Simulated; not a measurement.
## BiF3

Method: PBEsol, scalar-relativistic; no spin polarisation; PAW, 420 eV, Γ-centred 10×10×10 mesh, 0.05 eV Gaussian smearing. The datasets are the program's generated set soft_2.

```cif
data_structure
_symmetry_space_group_name_H-M 'P 1'
_symmetry_Int_Tables_number 1
_cell_length_a 4.0271
_cell_length_b 4.0271
_cell_length_c 4.0271
_cell_angle_alpha 60.000
_cell_angle_beta 60.000
_cell_angle_gamma 60.000
_cell_volume 46.18
loop_
_atom_site_label
_atom_site_type_symbol
_atom_site_fract_x
_atom_site_fract_y
_atom_site_fract_z
_atom_site_occupancy
Bi1 Bi 0.00000 0.00000 0.00000 1
F1 F 0.50000 0.50000 0.50000 1
F2 F 0.25000 0.25000 0.25000 1
F3 F 0.75000 0.75000 0.75000 1
```

The start was a prototype's sites filled with these elements; the Crystallography Open Database holds the compound in this structure.

Path: Γ–X–U | K–Γ–L–W–X, with Γ = (0.000, 0.000, 0.000), X = (0.500, 0.000, 0.500), U = (0.625, 0.250, 0.625), K = (0.375, 0.375, 0.750), L = (0.500, 0.500, 0.500), W = (0.500, 0.250, 0.750) in reciprocal vectors of the calculation's cell.

Question: Is it a metal or an insulator, and if it has a gap, where are the band edges on this path?

Answer: An insulator with a gap of 4.10 eV on the path, the valence band topping at W and the conduction band bottoming between Γ and X; the smallest direct gap is 4.23 eV.

Bands as a text map, energy in eV from the Fermi level (dashes), each leg drawn with the same width:
```
  5.57 |                                                
  5.14 |      *****                                 ****
  4.71 |    **    ******                     ********   
  4.29 |****         **** *******          **    **     
  3.86 | *              ******* *****************       
  3.43 |              ****   *    *        **   ***     
  3.00 |  *    *******    ***      ********        *****
  2.57 |      *                                         
  2.14 |   ***                                          
  1.71 |                                                
  1.29 |                                                
  0.86 |                                                
  0.43 |                                                
  0.00 |------------------------------------------------
 -0.43 |                                                
 -0.86 |                                                
 -1.29 |                                                
 -1.71 |                                                
 -2.14 |   **************  *       **      *************
 -2.57 |  ****          *****     * ***************     
 -3.00 | **   *     ****   ***   ***  ****        **    
 -3.43 |*      *******   **   ***   **    **       *****
 -3.86 |       **     ***  *       *        *******   **
 -4.29 |     *************  *     *         ************
 -4.71 |  ****   **     ******   *         **       **  
 -5.14 |****       ***    **********     **        *    
 -5.57 |**            ***   *************         *     
 -6.00 |  *              *****   ************   **      
        Γ      X      UK       Γ       L       W       X
```

Within 0.6 eV of the edges the projected states are 97 % F 2p at the top of the valence band and 78 % Bi 6p at the bottom of the conduction band. 

Kohn–Sham gaps of semilocal functionals lie under measured ones, often by a third or more. Scalar-relativistic only: spin–orbit splittings of the heavy atoms' levels are missing. The relaxed cell is 5 % smaller in volume than the cell of this structure in the Crystallography Open Database (12.09 Å³/atom, 2007).

Cost: the PBEsol single point behind this (4 atoms in its input) took 6.4 s of wall time on 4 threads (processor not recorded). The command was `dft run input.yaml --threads 4 --pin off --max-ram 4096MiB --backend cpu --events-out ev --progress --plain --runs-dir out`. The program was a development build.
